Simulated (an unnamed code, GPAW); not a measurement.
TiTeO: PBE in single-zeta orbitals, run from Python

These are simulated results from GPAW 26.7.0, not measurements. The cell was built from a prototype and was relaxed with r2SCAN in plane waves (unnamed code). It may be hypothetical. It is a single sheet, repeated along a and b, with vacuum along c. All runs are without spin polarisation.

In-plane lattice: a = 3.326 Å, b = 3.326 Å, γ = 120.0°; thickness between the outer nuclei 2.64 Å. Ti has 3 O at 2.02 Å and 3 Te at 2.77 Å; O has 3 Ti at 2.02 Å; Te has 3 Ti at 2.77 Å.

The basis is minimal: single zeta, one radial function for each shell that the log's basis lists. It describes the filled bands fairly and the empty ones poorly.

run.py reads:

```python
import json
from ase import Atoms
from gpaw import GPAW, PW, FermiDirac

atoms = Atoms(['Ti', 'O', 'Te'],
              cell=[[3.32596206, 0.0, 0.0], [-1.66298103, 2.88036763, 0.0], [0.0, 0.0, 29.9968669]],
              scaled_positions=[[0.0, 0.0, 0.315142463], [0.333333333, 0.666666667, 0.336470298], [0.666666667, 0.333333333, 0.248481241]],
              pbc=True)
calc = GPAW(mode='lcao', basis='sz(dzp)', h=0.2, xc='PBE', kpts={'size': (6, 6, 1), 'gamma': True},
            occupations=FermiDirac(0.02), maxiter=100, legacy_gpaw=True, txt='gpaw.txt')
atoms.calc = calc
res = {'energy': atoms.get_potential_energy(force_consistent=True)}
res['electrons'] = calc.get_number_of_electrons()
res['k'] = calc.get_ibz_k_points().tolist()
res['levels'] = [calc.get_eigenvalues(kpt=i).tolist() for i in range(len(res['k']))]
points = [[0.0, 0.0, 0.0], [0.5, 0.0, 0.0], [0.333333, 0.333333, 0.0], [0.25, 0.25, 0.0], [0.1, 0.0, 0.0]]
bands = calc.fixed_density(kpts=points, symmetry='off', txt='bands.txt')
res['points'] = [bands.get_eigenvalues(kpt=i).tolist() for i in range(len(points))]
json.dump(res, open('results.json', 'w'))
print('free energy (eV):', round(res['energy'], 5))
```

Command: `python run.py`.

The log gpaw.txt, trimmed of paths, versions and times, then the last line on the terminal. An iter line gives the energy in eV and the logarithms of the changes of orbitals (plane waves alone) and density (c: converged):

```
___ ___ ___ _ _ _
 |   |   |_  | | | |

 | | | | | . | | | |

 |__ |  _|___|_____|  26.7.0
 |___|_|

Input parameters:
  basis: sz(dzp)
  h: 0.2
  kpts: {gamma: True,
         size: (6, 6, 1)}
  maxiter: 100
  mode: lcao
  occupations: {fixmagmom: False,
                name: fermi-dirac,
                width: 0.02}
  xc: PBE

System changes: positions, numbers, cell, pbc, initial_charges, initial_magmoms

Initialize ...

species:
  Ti:
    name:    Titanium
    Z:       22.0
    valence: 12
    core:    10
    charge:  0.0  # [|e|]
    compensation charges:
      type: gauss
      rc: 0.38  # [Å]
      lmax: 2
    cutoffs:
      filter: 2.23  # [Å]
      core: 1.02  # [Å]
    projectors
    | kind |    occ | energy [eV] | rcut [Å] |

    |------|--------|-------------|----------|

    |   3s |  2.000 |     -62.623 |    1.270 |

    |   4s |  2.000 |      -4.466 |    1.270 |

    |   3p |  6.000 |     -38.862 |    1.058 |

    |   4p |  0.000 |      -1.466 |    1.058 |

    |   3d |  2.000 |      -4.258 |    1.058 |

    |    d |        |      22.953 |    1.058 |

    LCAO basis set for Ti:
      Name: sz(dzp)
      Number of radial functions: 5
      Number of spherical harmonics: 13
        l=0, rc=3.4375 Bohr: 3s-sz confined orbital
        l=0, rc=9.9062 Bohr: 4s-sz confined orbital
        l=1, rc=3.8906 Bohr: 3p-sz confined orbital
        l=1, rc=13.1094 Bohr: 4p-sz confined orbital
        l=2, rc=6.6250 Bohr: 3d-sz confined orbital
      Number of RI-basis functions 0

  O:
    name:    Oxygen
    Z:       8.0
    valence: 6
    core:    2
    charge:  0.0  # [|e|]
    compensation charges:
      type: gauss
      rc: 0.21  # [Å]
      lmax: 2
    cutoffs:
      filter: 1.17  # [Å]
      core: 0.83  # [Å]
    projectors
    | kind |    occ | energy [eV] | rcut [Å] |

    |------|--------|-------------|----------|

    |   2s |  2.000 |     -23.961 |    0.688 |

    |   2p |  4.000 |      -9.029 |    0.598 |

    |    s |        |       3.251 |    0.688 |

    |    p |        |      18.182 |    0.598 |

    |    d |        |       0.000 |    0.619 |

    LCAO basis set for O:
      Name: sz(dzp)
      Number of radial functions: 2
      Number of spherical harmonics: 4
        l=0, rc=4.3438 Bohr: 2s-sz confined orbital
        l=1, rc=5.3906 Bohr: 2p-sz confined orbital
      Number of RI-basis functions 0

  Te:
    name:    Tellurium
    Z:       52.0
    valence: 6
    core:    46
    charge:  0.0  # [|e|]
    compensation charges:
      type: gauss
      rc: 0.36  # [Å]
      lmax: 2
    cutoffs:
      filter: 2.09  # [Å]
      core: 3.17  # [Å]
    projectors
    | kind |    occ | energy [eV] | rcut [Å] |

    |------|--------|-------------|----------|

    |   5s |  2.000 |     -15.089 |    1.180 |

    |   5p |  4.000 |      -5.955 |    1.196 |

    |    s |        |      12.123 |    1.180 |

    |    p |        |      21.256 |    1.196 |

    |    d |        |       0.000 |    1.238 |

    LCAO basis set for Te:
      Name: sz(dzp)
      Number of radial functions: 2
      Number of spherical harmonics: 4
        l=0, rc=6.2500 Bohr: 5s-sz confined orbital
        l=1, rc=8.0156 Bohr: 5p-sz confined orbital
      Number of RI-basis functions 0

Reference energy: -210055.550017  # eV

Spin-paired calculation

Convergence criteria:
 Maximum [total energy] change in last 3 cyles: 0.0005 eV / valence electron
 Maximum integral of absolute [dens]ity change: 0.0001 electrons / valence electron
 Maximum integral of absolute [eigenst]ate change: 4e-08 eV^2 / valence electron
 Maximum number of scf [iter]ations: 100
 (Square brackets indicate name in SCF output, whereas a 'c' in
 the SCF output indicates the quantity has converged.)

Symmetries present (total): 2

  ( 1  0  0)  (-1  0  0)
  ( 0  1  0)  ( 1  1  0)
  ( 0  0  1)  ( 0  0  1)

36 k-points: 6 x 6 x 1 Monkhorst-Pack grid + [1/12,1/12,0.000000]
13 k-points in the irreducible part of the Brillouin zone
       k-points in crystal coordinates                weights
   0:     0.00000000    0.00000000    0.00000000          1/36
   1:     0.00000000    0.16666667    0.00000000          2/36
   2:     0.00000000    0.33333333    0.00000000          2/36
   3:     0.00000000    0.50000000    0.00000000          1/36
   4:     0.16666667    0.00000000    0.00000000          4/36
   5:     0.16666667    0.16666667    0.00000000          4/36
   6:     0.16666667    0.50000000    0.00000000          4/36
   7:     0.33333333   -0.16666667    0.00000000          2/36
   8:     0.33333333    0.00000000    0.00000000          4/36
   9:     0.33333333    0.33333333    0.00000000          2/36
          ...
  12:     0.50000000    0.50000000    0.00000000          2/36

Wave functions: LCAO
  Diagonalizer: Serial LAPACK
  Atomic Correction: dense with blas
  Data-type: complex

Occupation numbers: Fermi-Dirac:
  width: 0.0200  # eV

Eigensolver
   LCAO using direct dense diagonalizer

Densities:
  Coarse grid: 16*16*148 grid
  Fine grid: 32*32*296 grid
  Total Charge: 0.000000

Density mixing:
  Method: separate
  Backend: msr1
  Linear mixing parameter: 0.05
  old densities: 10
  Width of damping distribution: 1.1
  Damping of long wavelength oscillations: 20

Hamiltonian:
  XC and Coulomb potentials evaluated on a 32*32*296 grid
  Using the PBE Exchange-Correlation functional
  Interpolation: tri-quintic (5. degree polynomial)
  Poisson solver: FastPoissonSolver using
    Stencil: 8*3+1=25 point O(h^6) finite-difference Laplacian
    FFT axes: [np.int64(0), np.int64(1), np.int64(2)]
    FST axes: []

XC parameters: PBE with 2 nearest neighbor stencil

Total number of cores used: 1

Number of atoms: 3
Number of atomic orbitals: 21
Number of bands in calculation: 19
Number of valence electrons: 24
Bands to converge: occupied
Positions:
   0 Ti     0.000000    0.000000    9.453287    ( 0.0000,  0.0000,  0.0000)
   1 O     -0.000000    1.920245   10.093055    ( 0.0000,  0.0000,  0.0000)
   2 Te     1.662981    0.960123    7.453659    ( 0.0000,  0.0000,  0.0000)

Unit cell:
           periodic     x           y           z      points  spacing
  1. axis:    yes    3.325962    0.000000    0.000000    16     0.1800
  2. axis:    yes   -1.662981    2.880368    0.000000    16     0.1800
  3. axis:    yes    0.000000    0.000000   29.996867   148     0.2027

  Lengths:   3.325962   3.325962  29.996867
  Angles:   90.000000  90.000000 120.000000

Effective grid spacing dv^(1/3) = 0.1965

iter:   1   -19.678129        c
iter:   2   -19.029731        c -1.10
iter:   3   -18.895311        c -1.16
iter:   4   -17.940612        c -1.14
iter:   5   -17.944789        c -1.60
iter:   6   -17.908619        c -1.70
iter:   7   -17.903270        c -2.36
iter:   8   -17.901271c       c -2.55
iter:   9   -17.901113c       c -3.05
iter:  10   -17.901110c       c -4.10c

Converged after 10 iterations.

Energy contributions relative to reference atoms: (reference = -210055.550017)

Kinetic:        +54.228443
Potential:      -51.262958
External:        +0.000000
XC:             -21.458818
Entropy (-ST):   -0.003087
Local:           +0.593767
SIC:             +0.000000
--------------------------
Free energy:    -17.902654
Extrapolated:   -17.901110

Showing only first 2 kpts
 Kpt  Band  Eigenvalues  Occupancy
  0    10     -1.67312    0.34351
  0    11     -1.67251    0.33506
  0    12     -0.56210    0.00000
  0    13     -0.25775    0.00000

  1    10     -3.02067    2.00000
  1    11     -2.16920    2.00000
  1    12     -1.26112    0.00000
  1    13     -0.21351    0.00000

Fermi level: -1.70458

No gap
No difference between direct/indirect transitions

free energy (eV): -17.90265
```

The gap in the log is over the mesh alone; results.json adds the listed points. PBE in single-zeta orbitals gives no gap (an overlap of 0.06 eV at the points read). On the same cell, plane-wave PBE (unnamed code, 12×12×1 k points and the special points) gives no gap (an overlap of 0.11 eV at the points read) and r2SCAN no gap (an overlap of 0.02 eV at the points read); on shared hosts these took about 16 and 43 core-seconds on the 3-atom cell. Spin-orbit coupling, left out in all these runs, can cut or reorder the gap by tenths of an eV, up to about 1 eV with Pb or Bi.

Spin-orbit coupling is left out, which matters wherever the heavy atoms make up the band edges.
